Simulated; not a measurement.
input.yaml

```yaml
crystal:
  lattice:
    - [-1.4021202874, 1.4021202874, 1.4021202874]
    - [1.4021202874, -1.4021202874, 1.4021202874]
    - [1.4021202874, 1.4021202874, -1.4021202874]
  atoms:
    - { symbol: Mn, position: [0.0, 0.0, 0.0] }
hamiltonian:
  xc: rpbe
  pseudopotentials:
    kind: paw
    paw:
      Mn: "pseudopotentials/Mn.paw"
basis:
  ecutwfc: 420
  fft_grid_basis: typed
kpoints:
  mp_grid: { grid: [26, 26, 26], shift: [0, 0, 0] }
magnetization:
  spin_polarized: false
scf:
  occupations: { method: fermi_dirac, width: 0.1 }
```

Terminal output

```
Engine: dft, aarch64-unknown-linux-gnu
Pseudopotentials: kind: paw
Pseudopotential: Mn, paw, valence charge 15, recommended cutoff 420 eV (normal) 
Functional definition: RPBE
  parameter kappa = 0.804
  parameter beta = 0.06672455060314922
  exchange = rpbe_x(kappa = kappa, mu = beta*pi^2/3)
  correlation = pbe_c(beta = beta)
Crystal: 1 atoms, lattice volume = 11.026 Å³
Basis set: ecut = 420 eV, 201 PW (Γ)
Bands: 12, of which v1, the nominal top of the filled ones, is band 8 counted from 1 (7 counted from 0)
Symmetry: 48 space group operations
Space group: Im-3m (ITA 229), of the structure as read, at distance tolerance 2.2e-5 Å
k-points: 511 of 17576
Non-local potential: Mn, projectors of the file, l = 0: 3, l = 1: 2, l = 2: 3, l = 3: 1
PAW form: soft (Blöchl's): semilocal exchange-correlation on the pseudo side does not see the compensation charge
PAW frozen core: Mn, regenerated for the run's functional, and the local potential with it (the file was generated under x = pbe(κ = 0.804, μ = 0.2195149727645171), c = pbe(β = 0.06672455060314922))
PAW one-centre angular grid: Mn, 590 points (default); XC on 64 Gauss nodes
Initial density: superposition of atomic densities (neutral atoms: chi_scale 0, normalization atom), corrected by the library's trained network
Initial wavefunctions: pseudopotential atomic-orbital guess
Functional: x = rpbe, c = pbe(β = 0.06672455060314922)
SCF iter   1: F=—  HF=-3903.312660 eV  |F-HF|=—  |Δ(HF+E_count)|=         —  Δρ=1.84e-3  dr2=7.74e-5  ethr=1.77e-3  ⟨swp⟩=4.1  Hψ=29294  notcnv=0
SCF iter   2: F=—  HF=-3903.312780 eV  |F-HF|=—  |Δ(HF+E_count)|=   1.20e-4  Δρ=9.36e-4  dr2=3.25e-5  ethr=5.16e-7  ⟨swp⟩=2.1  Hψ=13295  notcnv=0
SCF iter   3: F=—  HF=-3903.312845 eV  |F-HF|=—  |Δ(HF+E_count)|=   6.55e-5  Δρ=8.80e-4  dr2=5.24e-5  ethr=2.17e-7  ⟨swp⟩=2.8  Hψ=11453  notcnv=0
iter 4 did not close the SCF: its close was put off for the readings that it lacked (scf_convergence_deferred on its scf_iter line)
SCF iter   4: F=-3903.312832 eV  HF=-3903.312832 eV  |F-HF|=5.98e-9  |Δ(HF+E_count)|=   1.33e-5  Δρ=4.57e-5  dr2=6.36e-8  ethr=2.17e-7  ⟨swp⟩=2.8  Hψ=10248  notcnv=0
iter 5 did not close the SCF: its close was put off for the readings that it lacked (scf_convergence_deferred on its scf_iter line)
SCF iter   5: F=-3903.312832 eV  HF=-3903.312832 eV  |F-HF|=4.72e-9  |Δ(HF+E_count)|=   2.36e-8  Δρ=1.24e-5  dr2=4.60e-9  ethr=4.24e-10  ⟨swp⟩=2.8  Hψ=11172  notcnv=0
SCF iter   6: F=-3903.312832 eV  HF=-3903.312832 eV  |F-HF|=3.41e-11  |Δ(HF+E_count)|=   6.58e-9  Δρ=1.26e-6  dr2=4.36e-11  ethr=3.07e-11  ⟨swp⟩=1.2  Hψ=16175  notcnv=0
SCF 1 converged in 6 iterations: F = -3903.312832 eV  dr2 = 4.36e-11
SCF converged after 6 iterations
Free energy (F): -3903.312832 eV
Harris-Foulkes:  -3903.312832 eV  (|F-HF|=3.41e-11)
Internal energy: -3903.240446 eV  (E = F + TS)
E sigma→0 (E₀):  -3903.276639 eV
Entropy (-TS):   -0.072386 eV (-72.386 meV/atom)
Fermi energy:    20.177083 eV
--- Per-component energies (eV) ---
  E_band       = -165.076738
  E_kinetic    = 307.278386
  E_local      = -1586.857499  (includes V_loc(G=0)·N_el)
  E_nonlocal   = 235.671559
  E_hartree    = 659.452453
  E_xc         = -115.547797
  E_vxc        = -147.883733  (∫ρ·V_xc dr)
  E_paw        = -1300.867139  (= ΣΔE_a)
  E_vpaw       = -292.190164  (= ΣTr[D̂ρ^β])
  E_aug_tail   = -0.000008  (compensation charges beyond the density's cutoff)
  E_ewald      = -2102.320712
  E_core_change = -0.049688  (= ΣΔE_core)
  E_smearing   = -0.072386  (= −TS)
  E_closure    = 0.000000  (closes the sum)
  Σ components = -3903.312832   (vs F -3903.312832, Δ=0.00e0)
```

Time and hardware: the run behind this took 3.3 s of wall time on 2 threads (processor not recorded). The program was a development build.
